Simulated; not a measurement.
**ZnO (F-43m) at 2 levels of theory**

One geometry, relaxed with PBE; plane waves with PAW potentials, scalar-relativistic. No spin polarisation. Gaps are the least over mesh and band path; pressure is positive in compression.

```cif
data_structure
_symmetry_space_group_name_H-M 'P 1'
_symmetry_Int_Tables_number 1
_cell_length_a 3.2656
_cell_length_b 3.2656
_cell_length_c 3.2656
_cell_angle_alpha 60.000
_cell_angle_beta 60.000
_cell_angle_gamma 60.000
_cell_volume 24.63
loop_
_atom_site_label
_atom_site_type_symbol
_atom_site_fract_x
_atom_site_fract_y
_atom_site_fract_z
_atom_site_occupancy
Zn1 Zn 0.75000 0.75000 0.75000 1
O1 O 0.00000 0.00000 0.00000 1
```

```tsv
level	cutoff (eV)	k mesh	gap (eV)	pressure (GPa)
PBE	420	10×10×10	0.64	0.0
```

Problem. What comes out on the same cell with r2SCAN?

Solution.
```csv
level,cutoff (eV),k mesh,gap (eV),pressure (GPa)
r2SCAN,500,10×10×10,1.07,-5.9
```

The cell was relaxed from a distorted copy of a database structure.

Wall-clock times with 2 atoms in the input, where recorded: PBE cell relaxation, 8.1 s; PBE single point, 50 s; r2SCAN single point, 55 s. They ran on one thread of AMD EPYC (Zen 3). Each time covers all that its run computed. The hosts were shared with other jobs. The program was a development build.
